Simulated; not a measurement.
An input:

```yaml
crystal:
  lattice:
    - [0.0, 2.5857963324, 2.5857963324]
    - [2.5857963324, 0.0, 2.5857963324]
    - [2.5857963324, 2.5857963324, 0.0]
  atoms:
    - { symbol: Cr, position: [0.125, 0.125, 0.125], spin: 1.5 }
    - { symbol: Cr, position: [0.875, 0.875, 0.875], spin: 1.5 }
hamiltonian:
  xc: blyp
  pseudopotentials:
    kind: paw
    paw:
      Cr: "pseudopotentials/Cr.paw"
basis:
  ecutwfc: 420
  fft_grid_basis: typed
kpoints:
  mp_grid: { grid: [17, 17, 17], shift: [0, 0, 0] }
magnetization:
  spin_polarized: true
scf:
  occupations: { method: fermi_dirac, width: 0.05 }
```

and its output:

```
Engine: dft, x86_64-unknown-linux-gnu
Pseudopotentials: kind: paw
Pseudopotential: Cr, paw, valence charge 14, recommended cutoff 420 eV (normal) 
Functional definition: BLYP
  parameter beta = 0.0042
  parameter a = 0.04918
  parameter b = 0.132
  parameter c = 0.2533
  parameter d = 0.349
  exchange = b88_x(beta = beta)
  correlation = lyp_c(a = a, b = b, c = c, d = d)
Crystal: 2 atoms, lattice volume = 34.579 Å³
Basis set: ecut = 420 eV, 645 PW (Γ), exchange–correlation on 50×50×50 points (8 copies of the dense FFT grid, shifted against one another)
Bands: 20, of which v1, the nominal top of the filled ones, is band 14 counted from 1 (13 counted from 0)
Symmetry: 48 space group operations
Space group: Fd-3m (ITA 227), of the structure as read, at distance tolerance 3.3e-5 Å
Magnetic group: BNS 227.128 (UNI 1630), of the structure as read, at distance tolerance 3.3e-5 Å
k-points: 165 of 4913
Non-local potential: Cr, projectors of the file, l = 0: 3, l = 1: 2, l = 2: 3, l = 3: 1
PAW form: soft (Blöchl's): semilocal exchange-correlation on the pseudo side does not see the compensation charge
PAW frozen core: Cr, regenerated for the run's functional, and the local potential with it (the file was generated under x = pbe(κ = 0.804, μ = 0.2195149727645171), c = pbe(β = 0.06672455060314922))
PAW one-centre angular grid: Cr, 590 points (default); XC on 64 Gauss nodes
Initial density: superposition of atomic densities (chi_scale 0.1, normalization cell)
Starting moments: Σ|m| = 3 μB on 2 of 2 sites
Initial wavefunctions: pseudopotential atomic-orbital guess
Functional: x = b88, c = lyp
SCF iter   1: F=—  HF=-6767.793174 eV  |F-HF|=—  |Δ(HF+E_count)|=         —  Δρ=1.23e-1 (↑1.23e-1 ↓3.85e-2)  dr2=3.61e0  dr2_m=1.59e0  M=0.884 μB ∫|m|=0.884 μB  β_m=0.30  ethr=3.10e-3  ⟨swp⟩=3.0  Hψ=24553  notcnv=0
Mixer restart at iter 1: flushing history
spin=Collinear: Kerker preconditioning applied to the charge; magnetization (m = ρ↑ − ρ↓) channel mixes plain (no charge-response kernel on spin).
...
iter 21 did not close the SCF: its close was put off for a magnetic moment that had not settled (scf_convergence_deferred on its scf_iter line)
SCF iter  21: F=-6765.695611 eV  HF=-6765.695611 eV  |F-HF|=8.27e-10  |Δ(HF+E_count)|=   7.60e-8  Δρ=3.81e-6 (↑3.81e-6 ↓1.96e-6)  dr2=3.56e-9  dr2_m=1.95e-9  M=-0.000 μB ∫|m|=0.000 μB  β_m=1.00  ethr=3.40e-10  ⟨swp⟩=1.0  Hψ=17558  notcnv=0
SCF iter  22: F=-6765.695611 eV  HF=-6765.695611 eV  |F-HF|=2.36e-10  |Δ(HF+E_count)|=   4.38e-9  Δρ=4.05e-7 (↑4.05e-7 ↓3.41e-7)  dr2=1.04e-10  dr2_m=9.81e-12  M=0.000 μB ∫|m|=0.000 μB  ethr=1.27e-11  ⟨swp⟩=1.0  Hψ=16345  notcnv=0
SCF 4 converged in 22 iterations: F = -6765.695611 eV  dr2 = 1.04e-10
WARN: the starting moments were not kept: 1 of 2 ended reversed and 1 kept their direction, counting a site from 0.1 of the cell's largest site moment. The largest reversed, site 0 (counted from 0, in the order of the report's site_moments_mub), started with +1.5 μB and closes at -2.1e0 μB in its sphere. The net magnetisation is 5.5e-8 μB in size, at most 0.1 of the 3 μB that the starting moments add up to as vectors. The SCF closed on another magnetic arrangement than the starting moments describe; that does not show which of the two is lower. This SCF took its magnetisation from a saved state (the deck's checkpoint.read, a session's seed or a resume), or from the single point or search that the run made first, and not from the starting moments. Where the run's atoms have moved since that state, how it is taken is a key of its own (checkpoint.density_extrapolation: follow_atoms, where typed, takes the whole of its magnetisation to them with its atoms, but for some exceptions; the density_extrapolation keyword of a session's seed is the same key). To be rid of a resumed run's state, run its deck in a fresh run directory. To be rid of the state of a single point that the run made first, give starting moments in the input or, where a deck that gives them still makes one, type scf.lower_state_search: off. To try another start, run it without that state.
SCF converged after 2 iterations
Magnetization: -0.0000 μB (14.0000 up, 14.0000 down)
Absolute magnetization: 4.6425 μB (∫|ρ↑−ρ↓|, with the PAW one-centre terms)
Spin contamination: 1.7398 ħ² per cell (⟨S²⟩ above its minimum at these occupations)
Per-site moments (μB) at R_I (Å): [(-2.0595646564322334, 0.9237381915593), (2.059564702172033, 0.9237381915593)]
Free energy (F): -6766.016113 eV
Harris-Foulkes:  -6766.016113 eV  (|F-HF|=3.73e-9)
Internal energy: -6766.006889 eV  (E = F + TS)
E sigma→0 (E₀):  -6766.011501 eV
Entropy (-TS):   -0.009224 eV (-4.612 meV/atom)
Fermi energy:    12.113714 eV
--- Per-component energies (eV) ---
  E_band       = -463.009662
  E_kinetic    = 692.814304
  E_local      = -3512.359139  (includes V_loc(G=0)·N_el)
  E_nonlocal   = 172.152127
  E_hartree    = 1515.169887
  E_xc         = -273.490237
  E_vxc        = -347.454584  (∫ρ·V_xc dr)
  E_paw        = -2420.548103  (= ΣΔE_a)
  E_vpaw       = -498.495350  (= ΣTr[D̂ρ^β])
  E_aug_tail   = 0.000787  (compensation charges beyond the density's cutoff)
  E_ewald      = -2939.776095
  E_core_change = 0.029581  (= ΣΔE_core)
  E_smearing   = -0.009224  (= −TS)
  E_closure    = 0.000000  (closes the sum)
  Σ components = -6766.016113   (vs F -6766.016113, Δ=0.00e0)
--- Band table (eV; the first three rows and the last of 330) ---
  k-point 0 ↑: bands = ["-59.4388", "-57.0734", "-30.9674", "-30.9674", "-30.9674", "-28.6039", "-28.6039", "-28.6039", "6.5904", "10.5893", "10.5893", "10.9294", "10.9294", "10.9294", "13.5147", "13.5147", "13.5147", "15.5043", "15.5043", "25.7829"]
  k-point 1 ↑: bands = ["-59.4381", "-57.0742", "-30.9684", "-30.9684", "-30.9675", "-28.6043", "-28.6029", "-28.6029", "6.6561", "10.5487", "10.5487", "10.9285", "10.9851", "10.9851", "13.4626", "13.5163", "13.5163", "15.5003", "15.5003", "24.4464"]
  k-point 2 ↑: bands = ["-59.4363", "-57.0763", "-30.9713", "-30.9713", "-30.9679", "-28.6054", "-28.5999", "-28.5999", "6.8509", "10.4783", "10.4783", "10.9284", "11.0952", "11.0952", "13.3115", "13.5268", "13.5268", "15.4880", "15.4880", "22.9080"]
  k-point 164 ↓: bands = ["-59.4136", "-57.1028", "-31.0389", "-31.0314", "-30.9127", "-28.6651", "-28.5443", "-28.5375", "9.6379", "9.6931", "10.9925", "11.4648", "11.5441", "12.1169", "12.6892", "13.2020", "15.3512", "15.5737", "15.9900", "16.4530"]
```

Run time: the run behind this (2 atoms in its input) took 40 s of wall time on 2 threads of AMD EPYC 9R14 (Zen 4). The host was shared, so the time is rough. The program was a development build.
